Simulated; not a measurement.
## Replacing As in RuAs2

Method: PBEsol, scalar-relativistic; spin polarisation where moments were expected; PAW, 420 eV, Gaussian smearing of 0.05 eV.

RuAs2 was relaxed to zero pressure in the CdI2-type structure, built from a prototype.

Symmetry: P-3m1, No. 164, trigonal system. The conventional cell has a = 3.212 Å, b = 3.212 Å, c = 5.470 Å, α = 90.00°, β = 90.00°, γ = 120.00°. Ru (site symmetry -3m) is surrounded by 6 As at 2.50 Å. Around As (site symmetry 3m) lie 3 Ru at 2.50 Å and 3 As at 2.82 Å. Neighbours are those within 15 % of a site's shortest distance, so a longer bond may be listed from one end only.

Results for RuAs2: a (Å) 3.212, c (Å) 5.470, V (Å³/atom) 16.29, shortest unlike bond (Å) 2.50, gap (eV) metal, B0 (GPa) 115, E_f (eV/atom) -0.04.

Question: All As is replaced by Sb and the cell relaxed again in the same space group. What comes out?

Answer: RuSb2: a (Å) 3.527, c (Å) 5.909, V (Å³/atom) 21.21, shortest unlike bond (Å) 2.65, gap (eV) metal, B0 (GPa) 87, E_f (eV/atom) 0.05.

The volume changes by +30.2 %, or +9.2 % in mean length, and the shortest unlike bond by 0.15 Å. The bulk modulus goes from 115.2 to 87.4 GPa, as V^−1.0: with like bonding the larger cell is the softer. The formation energy moves by 0.09 eV/atom, so RuAs2 lies below its elements and the other above them.

Whether RuAs2 and RuSb2 form in this structure isn't claimed. All functionals run on datasets generated with PBE. E_f is the formation energy from the elements run alike, at 0 K, without zero-point energy or dispersion between the molecules, chains or layers of the solid elements; it is good to about 0.01 eV/atom as a calculation.

All runs used the PAW datasets of the set soft_2.

Wall time of the runs with 3 atoms in the input, where recorded: PBEsol fixed-volume relaxation (8 runs), 8.9 to 15 s each; PBEsol single point (2 runs), 9.5 to 14 s each. They ran on 4 threads (processor not recorded). The times give a sense of scale, and aren't a controlled comparison. The program was a development build.
